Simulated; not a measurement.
**CaTi2PbO6 (cubic perovskite sites, P4/mmm): zone-centre phonons and dielectric response**

Perturbation theory with PBEsol in a plane-wave code on the PBEsol cell, ground state and force constants on a 6×6×4 mesh. Note: simulated data, non-magnetic, for a generated structure that need not be the stable one.

Space group P4/mmm (No. 123), tetragonal; conventional cell a = 3.878 Å, c = 7.767 Å, 11.68 Å³ an atom. Pb is surrounded by 12 O at 2.74–2.81 Å; Ti is surrounded by 6 O at 1.90–1.98 Å; O is surrounded by 2 Ti at 1.94 Å and 2 Ca at 2.68 Å and 2 Pb at 2.81 Å; O is surrounded by 2 Ti at 1.98 Å and 4 Pb at 2.74 Å; Ca is surrounded by 12 O at 2.68–2.74 Å; O is surrounded by 2 Ti at 1.90 Å and 4 Ca at 2.74 Å.

```cif
data_structure
_symmetry_space_group_name_H-M 'P 1'
_symmetry_Int_Tables_number 1
_cell_length_a 3.8784
_cell_length_b 3.8784
_cell_length_c 7.7669
_cell_angle_alpha 90.000
_cell_angle_beta 90.000
_cell_angle_gamma 90.000
_cell_volume 116.83
loop_
_atom_site_label
_atom_site_type_symbol
_atom_site_fract_x
_atom_site_fract_y
_atom_site_fract_z
_atom_site_occupancy
Pb1 Pb 0.00000 0.00000 0.00000 1
Ti1 Ti 0.50000 0.50000 0.25511 1
O1 O 0.00000 0.50000 0.26114 1
O2 O 0.50000 0.00000 0.26114 1
O3 O 0.50000 0.50000 0.00000 1
Ca1 Ca 0.00000 0.00000 0.50000 1
Ti2 Ti 0.50000 0.50000 0.74489 1
O4 O 0.00000 0.50000 0.73886 1
O5 O 0.50000 0.00000 0.73886 1
O6 O 0.50000 0.50000 0.50000 1
```

Optical modes without the longitudinal term (negative means imaginary):
```
ω (cm⁻¹)  degeneracy  IR intensity, summed over the level ((D/Å)²/amu)
    -145           2                                            249.71
    -136           1                                            124.12
      38           2                                              0.14
      97           2                                              0.00
     121           1                                             14.35
     126           2                                              0.00
     139           2                                             43.86
     174           1                                              6.33
     193           1                                              0.00
     193           2                                              0.25
     241           1                                              0.00
     265           1                                              0.00
     277           2                                              0.01
     512           1                                              0.00
     512           2                                              0.00
     518           1                                             30.61
     538           2                                             76.50
     767           1                                             11.30
```

2 optical levels at Γ are imaginary (145i, 136i cm⁻¹, printed negative), so this structure is unstable at this level. Of the real levels 9 are infrared active, the strongest at 538 cm⁻¹.

ε∞: 7.40 along x and y, 7.21 along z. Born charges, averaged over directions: Pb +3.72, Ti +7.23, O -3.57 to -3.46, Ca +2.71 e.

For comparison, on the r2SCAN cell the mean ε∞ is 6.53 with r2SCAN (ground state on 6×6×4; least gap 2.33 eV).

Spin-orbit coupling is left out; in compounds of Pb, Bi, Tl or Hg it can lower a gap by up to about 1 eV, split its edges or invert the bands.

Run times: 7 timed runs behind this needed 8.2 s to 5.3 min of wall time each (median 40 s), on 4 threads of Arm Neoverse V1. Of these: PBE band structure (10 atoms), 8.2 s; r2SCAN single point (10 atoms), 10 s; PBEsol relaxation (10 atoms), 28 s; r2SCAN relaxation (10 atoms), 40 s; PBE relaxation (10 atoms), 56 s; PBEsol phonon run, 5.3 min. Launch command: `dft run input.yaml --threads 4 --pin off --max-ram 6451MiB --backend cpu --events-out ev --progress --plain --runs-dir out`. Each time covers all that its run computed. The hosts were shared with other jobs. The program was a development build.
